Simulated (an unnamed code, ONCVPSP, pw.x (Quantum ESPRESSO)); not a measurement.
## rhenium: does the ONCV potential hold in the solid?

ONCVPSP 4.0.1 input, shortened (lines: element, Z, core and valence counts, functional; n l f; lmax; l rc ep ncon nbas qcut; lloc lpopt rc5 dvloc0; l nproj debl; icmod fcfact rcfact), LDA (Perdew-Wang 92), scalar-relativistic:

```
  Re 75.00   10    5  -001012      upf
    1    0    2.00
    2    0    2.00
    2    1    6.00
    3    0    2.00
    3    1    6.00
    3    2   10.00
    4    0    2.00
    4    1    6.00
    4    2   10.00
    4    3   14.00
    5    0    2.00
    5    1    6.00
    5    2    5.00
    6    0    1.50
    6    1    0.50
    2
    0    1.95    0.00    3    6    7.40
    1    1.65    0.00    4    9    7.40
    2    1.90    0.00    3    8    6.00
    4    4    1.60    0.00
    0    2    3.80
    1    2    0.90
    2    1    3.50
    2    0.55    0.80
```

Atomic tests: cutoffs needed: 18 Ha and 23 Ha (the cutoffs (Ha) at which the residual kinetic energy of the hardest occupied pseudo-wave falls to 1 and 0.1 mHa per electron); ghost test: no bound ghost flagged; no localised positive-energy state flagged; largest excitation error: -13 meV (all-electron minus pseudo) for 5s2 5p6 5d5 6s0 6p0, out of 4 test configurations.

Crystal test: bcc Re in pw.x 7.5, no spin, 15³ k-points, Fermi–Dirac smearing 0.01 Ry, cutoffs 55/220 Ry. The reference is all-electron LAPW (unnamed code) with the same functional, mesh and smearing; V0 and B0 come from Birch–Murnaghan fits to the pressures at five volumes. Errors are pseudo minus all-electron; Δ is the rms difference of the E(V) curves that follow from these fits, minima aligned, over ±6 % about the mean V0. Mesh and smearing are coarse, so the numbers serve the comparison and aren't converged zero-temperature values; the lattice is a test structure that the element need not adopt.

| V (Å³/atom) | P all-electron (GPa) | P pseudo (GPa) |
| --- | --- | --- |
| 13.730 | 23.64 | 18.91 |
| 14.092 | 11.51 | 7.23 |
| 14.453 | 0.92 | -2.95 |
| 14.814 | -8.32 | -11.83 |
| 15.176 | -16.37 | -19.57 |

All-electron: a0 = 3.071 Å (V0 = 14.49 Å³/atom), B0 = 391.0 GPa.

Pseudopotential: mean pressure error (GPa): -3.91; a0 (Å): 3.061; a0 error (%): -0.33; B0 error (%): +0.5; Δ (meV/atom): 12.4.

Q: At the middle volume, how do free energy and pressure move when the wave cutoff is lowered (ecutrho kept at four times it)?

A:

| cutoff (Ry) | shift of F (meV/atom) | shift of P (GPa) |
| --- | --- | --- |
| 25 | +1124.2 | -38.40 |
| 33 | +329.0 | -11.48 |
| 44 | +39.3 | -3.11 |

The run at the middle volume (120 k-points, 8 iterations) took about 10 s on one core of a shared host (Intel(R) Xeon(R) Platinum 8488C, 96 threads, 744 GiB, load 20).
